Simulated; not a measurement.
The guess for RbBr was made by a generator: species swapped into a database cell of InS (P2_1/c, No. 14), with Rb on the In sites and Br on the S sites. Lengths were set from tabulated atomic sizes, so they are only a guess.

```
Rb Br
1.0
     4.48017    0.00000    0.00000
     0.00000   12.51155    0.00000
    -4.41122    0.00000    4.48847
Rb Br
4 4
Direct
  0.09300 0.61910 0.55500
  0.90700 0.11910 0.94500
  0.90700 0.38090 0.44500
  0.09300 0.88090 0.05500
  0.02000 0.85900 0.51900
  0.98000 0.35900 0.98100
  0.98000 0.14100 0.48100
  0.02000 0.64100 0.01900
```

Theory: DFT PBE, scalar-relativistic, plane waves, PAW. Cutoff 420 eV, Gaussian smearing, Γ-centred meshes. Cell and atoms relax first on a coarse mesh, the cell is then made exact in the group found at 0.06 to 0.08 Å, and last on a converged mesh; the steps can't lower the symmetry of their start. No spin polarisation.

A guess keeps its type if space group and coordination stay and the shape of the cell changes little (axis ratios within about 15 %, angles within 6°); the volume may change.

Question: Does it keep its structure type, or change into something else?

Answer: It doesn't keep its type. The symmetry goes from P2_1/c (No. 14) to Fm-3m (No. 225), and the primitive cell from 8 to 2 atoms. The end has the rock salt type. The volume per atom grows by 37.3 %, from 31.4 to 43.2 Å³. The shortest distance goes from 2.97 Å (Rb–Br) to 3.51 Å (Rb–Br). Counting neighbours within 15 % of an atom's shortest distance, the start has Br 4, Rb 5 and the end Br 6, Rb 6. In detail, at the end Rb is surrounded by 6 Br at 3.51 Å; Br is surrounded by 6 Rb at 3.51 Å.

```cif
data_structure
_symmetry_space_group_name_H-M 'P 1'
_symmetry_Int_Tables_number 1
_cell_length_a 4.9617
_cell_length_b 4.9617
_cell_length_c 4.9617
_cell_angle_alpha 60.000
_cell_angle_beta 60.000
_cell_angle_gamma 60.000
_cell_volume 86.37
loop_
_atom_site_label
_atom_site_type_symbol
_atom_site_fract_x
_atom_site_fract_y
_atom_site_fract_z
_atom_site_occupancy
Rb1 Rb 0.50000 0.50000 0.50000 1
Br1 Br 0.00000 0.00000 0.00000 1
```

Energies over the elements count from the elements' standard structures at the same level, with no fitted energy shifts. The references include crystalline Br.

Question: At what energy does it end?

Answer: −1.770 eV/atom. It lies below the elements, which doesn't yet make it stable against other compounds or structures.

The last run used an 8×2×6 mesh (in the run's order of axes) for its 8-atom cell and Gaussian smearing of 0.02 eV. The end has Pnma (No. 62) at a tolerance of 0.01 Å; the cell shown is made exact in the group found at 0.02 Å. The reference form of Br is held partly by dispersion forces, which this level lacks. A later test with randomly moved atoms came back to the same energy, though modes that don't fit the test's cell weren't probed.

Run times: of two of the runs behind this (PBE cell relaxation; inputs of 8 atoms), the shorter took 95 s of wall time and the longer 14 min, on one thread of Arm Neoverse N1. Launch command: `dft run input.yaml --threads 1 --pin off --max-ram 2560MiB --backend cpu --events-out ev --progress --plain --runs-dir out`. The hosts were shared, and the program was a development build.
